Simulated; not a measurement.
NaYSe2 as one 4-atom ordering (R-3m) on the rocksalt lattice, relaxed with r2SCAN. The symmetry is R-3m (No. 166, trigonal); conventional cell a = 4.133 Å, c = 20.774 Å, 25.61 Å³ an atom. Na is surrounded by 6 Se at 3.03 Å; Y is surrounded by 6 Se at 2.87 Å; Se is surrounded by 3 Y at 2.87 Å and 3 Na at 3.03 Å.

The axes x, y and z are those of this cell:
```xyz
4
Lattice="2.0665 1.1931 6.9248 -2.0665 1.1931 6.9248 0.0000 -2.3862 6.9248" Properties=species:S:1:pos:R:3 pbc="T T T"
Na    2.0665    1.1931    6.9248
Y     0.0000    0.0000   10.3872
Se    0.0000    0.0000    5.0630
Se    0.0000    0.0000   15.7114
```

Unstrained: The PBE gap is indirect, 1.864 eV (Γ to F), below the direct gap of 2.787 eV at F. r2SCAN gives an indirect gap of 2.290 eV, from Γ to F; the least direct gap is 3.234 eV at F. Meshes: PBE 8×8×8, r2SCAN 8×8×8. Strains are changes of length per length, and xy shears are angles. After each strain the atoms were relaxed again with r2SCAN within the symmetry that the strain leaves, so tilts or polar shifts that break it weren't tested; points keep the names that they have in the unstrained zone. Values at 0 K without nuclear motion; spin polarisation is off, and the phase may be a hypothetical one.

Q: Estimate what isotropic -2.06 % on every length does to the gap.

A: PBE: the gap goes from 1.864 to 1.685 eV (-0.179 eV); with r2SCAN the top three valence levels at Γ, grouped 2+1 from the top over 147 meV, become 2+1 over 169 meV. r2SCAN: the gap goes from 2.290 to 2.110 eV (-0.180 eV). The r2SCAN energy rises by 13.6 meV an atom.

Q: Estimate what xy shear, engineering strain (angle) -3.77 % does to the gap.

A: PBE: the gap goes from 1.864 to 1.754 eV (-0.110 eV); with PBE the top three valence levels at Γ, grouped 2+1 from the top over 151 meV, become 1+1+1 over 257 meV.

The runs are scalar-relativistic, without spin-orbit coupling.

The splittings at Γ are without spin-orbit coupling, which regroups them where it is of like size or larger.

Wall time of the runs with 4 atoms in the input: PBE single point (3 runs), 3.1 to 16 s each; r2SCAN single point (2 runs), 8.6 to 32 s each. They ran on 2 to 4 threads (processor not recorded). The times give a sense of scale, and aren't a controlled comparison. The program was a development build.
